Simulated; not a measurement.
# Order or clustering in the alloy of BeS and BeSe, share of BeSe 0.188

Calculated with an electronic-structure code (density functional theory, PAW, plane waves); no spin–orbit coupling unless a column names it. Zincblende supercells of 64 atoms, Be32S26Se6, each with another arrangement on the 32 mixed sites. Volume and atoms (shape held) were relaxed with PBEsol at the single k point (¼, ¼, ¼) without its symmetry partners; HSE06 is a single point at the single k point (¼, ¼, ¼) without its symmetry partners. A random alloy has 0.305 of its neighbour pairs on the mixed sites unlike.

```tsv
cell	made as	unlike share, first neighbours	second neighbours
A	unlike neighbours preferred	0.375	0.208
B	random	0.312	0.333
C	clustered	0.250	0.250
D	quasirandom	0.302	0.292
E	random	0.292	0.292
```

Q: Which arrangement is likely lowest, and does the alloy prefer like or unlike neighbours?

A: PBEsol: A and D (a tie); HSE06: A and D (a tie).

```
cell  PBEsol (meV per atom above the lowest)  HSE06 (meV per atom above the lowest)  volume per atom (Å³)
   A                                     0.0                                    0.0                 14.64
   B                                     0.4                                    0.3                 14.64
   C                                     1.0                                    0.9                 14.64
   D                                     0.1                                    0.0                 14.64
   E                                     1.1                                    1.1                 14.64
```

By PBEsol the spread is 0.07 eV for the cell, 12 meV per atom of the rarer kind; kT is 26 meV at 300 K and 86 meV at 1000 K. No preference is resolved: the spread is small.

One sample of each arrangement in one small cell. Such cells bear on short-range order within one coherent crystal, not on whether the alloy separates into two; ordered cells could also gain by a change of shape or angles that was held.

Time and hardware: 10 timed runs behind this (inputs of 64 atoms) needed 4.5 to 21 s of wall time each (median 12 s), on one NVIDIA GB300 GPU, with 8 threads of Arm Neoverse V2. Launch command: `dft run in.yaml --threads 8 --pin off --max-ram 118750MiB --runs-dir r --events-out ev --progress --plain --backend cuda --devices 0,`. The hosts were shared, and the program was a development build.
